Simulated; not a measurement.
An input:

```yaml
crystal:
  lattice:
    - [3.4759622026, 0.0, 0.0]
    - [-1.7379811013, 3.0102715701, 0.0]
    - [0.0, 0.0, 5.6176278524]
  atoms:
    - { symbol: Tm, position: [0.3333333333, 0.6666666667, 0.25], spin: 1.344 }
    - { symbol: Tm, position: [0.6666666667, 0.3333333333, 0.75], spin: -1.801 }
hamiltonian:
  xc: r2scan
  pseudopotentials:
    kind: paw
    paw:
      Tm: "pseudopotentials/Tm.paw"
basis:
  ecutwfc: 500
  fft_grid_basis: typed
kpoints:
  mp_grid: { grid: [13, 13, 7], shift: [0, 0, 0] }
magnetization:
  spin_polarized: true
scf:
  occupations: { method: fermi_dirac, width: 0.05 }
  lower_state_search: "off"
output:
  stress: true
```

and its output:

```
Engine: dft, aarch64-unknown-linux-gnu
Pseudopotentials: kind: paw
Pseudopotential: Tm, paw, valence charge 23, recommended cutoff 500 eV (meta_gga) 
Functional definition: r2SCAN
  parameter k0 = 0.174
  parameter k1 = 0.065
  parameter a1 = 4.9479
  exchange = r2scan_x(k0 = k0, k1 = k1, a1 = a1)
  correlation = r2scan_c
Crystal: 2 atoms, lattice volume = 58.781 Å³
Basis set: ecut = 500 eV, 1485 PW (Γ), exchange–correlation on 108×108×180 points (64 copies of the dense FFT grid, shifted against one another)
Bands: 30, of which v1, the nominal top of the filled ones, is band 23 counted from 1 (22 counted from 0)
Symmetry: 12 space group operations
Space group: P-6m2 (ITA 187), of the structure as read, at distance tolerance 3.9e-5 Å
Magnetic group: BNS 187.209 (UNI 1439), of the structure as read, at distance tolerance 3.9e-5 Å
k-points: 84 of 1183 (time reversal used)
Non-local potential: Tm, projectors of the file, l = 0: 3, l = 1: 2, l = 2: 2, l = 3: 3
PAW form: soft (Blöchl's): semilocal exchange-correlation on the pseudo side does not see the compensation charge
PAW frozen core: Tm, regenerated for the run's functional (the file was generated under x = pbe(κ = 0.804, μ = 0.2195149727645171), c = pbe(β = 0.06672455060314922))
PAW one-centre angular grid: Tm, 2702 points (default); XC on 160 Gauss nodes
Initial density: superposition of atomic densities (chi_scale 0.1, normalization cell)
Starting moments: Σ|m| = 3.145 μB on 2 of 2 sites
Initial wavefunctions: pseudopotential atomic-orbital guess
Functional: x = r2scan, c = r2scan; τ floored in thin density (d = 2e-4 eV/Å³)
SCF iter   1: F=-25824.315113 eV  HF=-25843.777041 eV  |F-HF|=1.95e1  |Δ(HF+E_count)|=         —  Δρ=1.45e-1 (↑1.45e-1 ↓1.12e-1)  dr2=1.91e1  dr2_τ=2.41e-2  dr2_m=4.11e0  M=-1.753 μB ∫|m|=2.622 μB  β_m=0.30  ethr=3.10e-3  ⟨swp⟩=5.0  Hψ=25727  notcnv=0
spin=Collinear: Kerker preconditioning applied to the charge; magnetization (m = ρ↑ − ρ↓) channel mixes plain (no charge-response kernel on spin).
SCF iter   2: F=-25057.996868 eV  HF=-25864.449130 eV  |F-HF|=8.06e2  |Δ(HF+E_count)|=    2.07e1  Δρ=9.23e-1 (↑3.96e-1 ↓9.23e-1)  dr2=7.60e2  dr2_τ=1.66e-1  dr2_m=5.88e1  M=4.541 μB ∫|m|=5.135 μB  β_m=0.30  ethr=3.10e-3  ⟨swp⟩=6.5  Hψ=20154  notcnv=0  defer=52  κ⁻¹=1.0e0(r=1)
SCF iter   3: F=-25796.175198 eV  HF=-25844.587451 eV  |F-HF|=4.84e1  |Δ(HF+E_count)|=    1.99e1  Δρ=2.04e-1 (↑2.04e-1 ↓1.37e-1)  dr2=4.55e1  dr2_τ=1.10e1  dr2_m=4.03e0  M=2.277 μB ∫|m|=2.566 μB  β_m=0.30  ethr=3.10e-3  ⟨swp⟩=5.9  Hψ=20420  notcnv=0  defer=2  κ⁻¹=1.2e-2(r=2)
SCF iter   4: F=-25741.657373 eV  HF=-25845.664329 eV  |F-HF|=1.04e2  |Δ(HF+E_count)|=    1.08e0  Δρ=3.48e-1 (↑1.63e-1 ↓3.48e-1)  dr2=1.03e2  dr2_τ=5.41e-2  dr2_m=1.26e1  M=3.781 μB ∫|m|=4.113 μB  β_m=0.30  ethr=3.10e-3  ⟨swp⟩=3.7  Hψ=13244  notcnv=0  defer=46  κ⁻¹=2.0e-5(r=3)
...
SCF iter  52: F=-25845.351944 eV  HF=-25845.351994 eV  |F-HF|=5.02e-5  |Δ(HF+E_count)|=   9.79e-7  Δρ=3.13e-4 (↑8.22e-5 ↓3.13e-4)  dr2=5.15e-5  dr2_τ=2.70e-8  dr2_m=1.38e-5  M=0.781 μB ∫|m|=3.921 μB  β_m=1.20  ethr=1.67e-8  ⟨swp⟩=2.0  Hψ=8174  notcnv=0  defer=41  κ⁻¹=5.9e-7(r=8)
SCF iter  53: F=-25845.351993 eV  HF=-25845.351992 eV  |F-HF|=9.79e-7  |Δ(HF+E_count)|=   1.91e-6  Δρ=6.07e-5 (↑6.07e-5 ↓3.41e-5)  dr2=2.20e-6  dr2_τ=2.52e-9  dr2_m=6.26e-7  M=0.778 μB ∫|m|=3.919 μB  β_m=1.20  ethr=1.67e-8  ⟨swp⟩=2.0  Hψ=5430  notcnv=0  defer=41  κ⁻¹=3.5e-7(r=8)
SCF iter  54: F=-25845.351969 eV  HF=-25845.351994 eV  |F-HF|=2.54e-5  |Δ(HF+E_count)|=   1.75e-6  Δρ=2.03e-4 (↑1.24e-4 ↓2.03e-4)  dr2=2.94e-5  dr2_τ=6.74e-9  dr2_m=7.44e-6  M=0.776 μB ∫|m|=3.919 μB  β_m=1.20  ethr=4.79e-9  ⟨swp⟩=2.1  Hψ=8166  notcnv=0  defer=41  κ⁻¹=2.0e-7(r=8)
SCF iter  55: F=-25845.351930 eV  HF=-25845.351996 eV  |F-HF|=6.64e-5  |Δ(HF+E_count)|=   2.24e-6  Δρ=3.07e-4 (↑1.88e-4 ↓3.07e-4)  dr2=6.74e-5  dr2_τ=1.16e-8  dr2_m=1.71e-5  M=0.775 μB ∫|m|=3.919 μB  β_m=1.20  ethr=4.79e-9  ⟨swp⟩=2.1  Hψ=8259  notcnv=0  defer=41  κ⁻¹=2.4e-7(r=8)
SCF iter  56: F=-25845.351992 eV  HF=-25845.351996 eV  |F-HF|=3.66e-6  |Δ(HF+E_count)|=   5.50e-7  Δρ=6.71e-5 (↑4.95e-5 ↓6.71e-5)  dr2=3.73e-6  dr2_τ=8.48e-10  dr2_m=9.10e-7  M=0.778 μB ∫|m|=3.920 μB  β_m=1.20  ethr=4.79e-9  ⟨swp⟩=1.6  Hψ=5412  notcnv=0  defer=41  κ⁻¹=2.9e-7(r=8)
SCF iter  57: F=-25845.351996 eV  HF=-25845.351996 eV  |F-HF|=4.88e-8  |Δ(HF+E_count)|=   4.31e-8  Δρ=1.30e-5 (↑1.30e-5 ↓7.50e-6)  dr2=8.54e-8  dr2_τ=1.04e-10  dr2_m=2.69e-8  M=0.778 μB ∫|m|=3.920 μB  β_m=1.20  ethr=2.17e-10  ⟨swp⟩=8.2  Hψ=30882  notcnv=0  κ⁻¹=1.6e-7(r=8)
SCF iter  58: F=-25845.351990 eV  HF=-25845.351996 eV  |F-HF|=5.77e-6  |Δ(HF+E_count)|=   6.07e-8  Δρ=9.37e-5 (↑5.45e-5 ↓9.37e-5)  dr2=6.03e-6  dr2_τ=1.17e-9  dr2_m=1.57e-6  M=0.779 μB ∫|m|=3.920 μB  β_m=1.20  ethr=1.86e-10  ⟨swp⟩=5.1  Hψ=20987  notcnv=0  κ⁻¹=8.4e-7(r=8)
SCF iter  59: F=-25845.351991 eV  HF=-25845.351996 eV  |F-HF|=4.84e-6  |Δ(HF+E_count)|=   1.58e-8  Δρ=8.05e-5 (↑5.18e-5 ↓8.05e-5)  dr2=4.77e-6  dr2_τ=7.86e-10  dr2_m=1.21e-6  M=0.779 μB ∫|m|=3.920 μB  β_m=1.20  ethr=1.86e-10  ⟨swp⟩=2.0  Hψ=7687  notcnv=0  κ⁻¹=2.1e-6(r=8)
SCF iter  60: F=-25845.351996 eV  HF=-25845.351996 eV  |F-HF|=9.29e-8  |Δ(HF+E_count)|=   4.75e-8  Δρ=1.07e-5 (↑6.52e-6 ↓1.07e-5)  dr2=8.30e-8  dr2_τ=5.24e-11  dr2_m=2.06e-8  M=0.779 μB ∫|m|=3.920 μB  ethr=1.86e-10  ⟨swp⟩=4.4  Hψ=23880  notcnv=0
SCF 1 converged in 60 iterations: F = -25845.351996 eV  dr2 = 8.30e-8
this state was not tested for a lower state beside it, because the mixer in use, unlike msr1, does not test its closes by its own steps (another_mixer; see scf.mixing.algorithm and scf.lower_state_search)
SCF converged after 60 iterations
Magnetization: 0.7787 μB (23.3894 up, 22.6106 down)
Absolute magnetization: 3.9174 μB (∫|ρ↑−ρ↓|, with the PAW one-centre terms)
Spin contamination: 1.5446 ħ² per cell (⟨S²⟩ above its minimum at these occupations)
Per-site moments (μB) at R_I (Å): [(1.8322400117242346, 1.42398402108804), (-1.412027454918159, 1.42398402108804)]
Free energy (F): -25845.351996 eV
Harris-Foulkes:  -25845.351996 eV  (|F-HF|=9.29e-8)
Internal energy: -25845.260879 eV  (E = F + TS)
E sigma→0 (E₀):  -25845.306437 eV
Entropy (-TS):   -0.091117 eV (-45.558 meV/atom)
Fermi energy:    12.891629 eV
--- Per-component energies (eV) ---
  E_band       = 23.879037
  E_kinetic    = 721.311656
  E_local      = -11862.315506  (includes V_loc(G=0)·N_el)
  E_nonlocal   = 2923.433867
  E_hartree    = 4949.864126
  E_xc         = -325.613885
  E_vxc        = -443.591723  (∫ρ·V_xc dr)
  E_paw        = -15124.546603  (= ΣΔE_a)
  E_vpaw       = -1241.202498  (= ΣTr[D̂ρ^β])
  E_aug_tail   = 0.000119  (compensation charges beyond the density's cutoff)
  E_vtau       = 26.507698  (kinetic-family band-sum trace: ∫τ·v_τ [+ j·A + Jᵃ·Aᵃ] dr)
  E_ewald      = -7128.860455
  E_core_change = 1.465803  (= ΣΔE_core)
  E_smearing   = -0.091117  (= −TS)
  E_closure    = -0.000000  (closes the sum)
  Σ components = -25845.351996   (vs F -25845.351996, Δ=0.00e0)
--- Stress (GPa, compression-positive) ---
        4.754041       0.000000       0.000000
       -0.000000       4.754041       0.000000
        0.000000       0.000000       3.475211
  P = ⅓ Tr σ = 4.3278 GPa (43.278 kbar)
```

Launched by

```sh
dft run input.yaml --threads 4 --pin off --max-ram 8192MiB --backend cpu --events-out ev --progress --plain --runs-dir out
```

On 4 threads of Arm Neoverse V1 (shared host) this took about 110 s of wall time and 430 s of CPU time, with 0.65 GiB at the peak.

Open f shells have many self-consistent states, so the state found may not be the lowest.
